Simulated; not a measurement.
**MgO2: from a trial structure to a relaxed crystal**

Computed with DFT PBE, scalar-relativistic, plane waves, PAW. Cutoff 420 eV, Γ-centred k mesh, Gaussian smearing, collinear spin, first started from parallel moments.

MgO2 was placed on the CaCl2 structure type (Pnnm, No. 58), with Mg in place of Ca, O in place of Cl, at a guessed volume.

```yaml
crystal:
  lattice:
    - [4.51975, 0.00000, 0.00000]
    - [0.00000, 4.65737, 0.00000]
    - [0.00000, 0.00000, 3.04214]
  atoms:
    - { symbol: Mg, position: [0.50000, 0.50000, 0.50000] }
    - { symbol: Mg, position: [0.00000, 0.00000, 0.00000] }
    - { symbol: O, position: [0.22500, 0.82500, 0.50000] }
    - { symbol: O, position: [0.72500, 0.67500, 0.00000] }
    - { symbol: O, position: [0.77500, 0.17500, 0.50000] }
    - { symbol: O, position: [0.27500, 0.32500, 0.00000] }
```

Cell and atoms relax at zero pressure; the relaxation can't lower the symmetry of the start. After a coarse first stage the cell is made exact in the group found at 0.06 Å.

The zero of energy is the elements' standard structures at the same level (O₂ as a molecule); no fitted shifts are applied.

Q: Describe the relaxed structure.

A: It keeps Pnnm (No. 58). The result has the CaCl2 structure. Conventional cell: a = 4.014 Å, b = 5.591 Å, c = 3.119 Å. Mg is coordinated by 6 O at 2.03–2.11 Å; around O lie 3 Mg at 2.03–2.11 Å.

```
Mg O
1.0
     4.01371    0.00000    0.00000
     0.00000    5.59075    0.00000
     0.00000    0.00000    3.11943
Mg O
2 4
Direct
  0.50000 0.50000 0.50000
  0.00000 0.00000 0.00000
  0.21093 0.79719 0.50000
  0.71093 0.70281 0.00000
  0.78907 0.20281 0.50000
  0.28907 0.29719 0.00000
```

Q: What are its volume, energy, gap and moment?

A: The volume per atom is 11.67 Å³, the density is 2.67 g/cm³ and the energy over the elements is -1.04 eV/atom. The gap on the 10×8×12 mesh is 0 eV (a metal), the net moment per atom is 0.67 μB and the largest site moment is 0.90 μB.

The final run used a 10×8×12 mesh on its 6-atom cell and 0.10 eV smearing. For metals, differences of a few meV/atom aren't resolved. A structure relaxed within its symmetry needn't be a true minimum. The steps took roughly 9 core-minutes in all.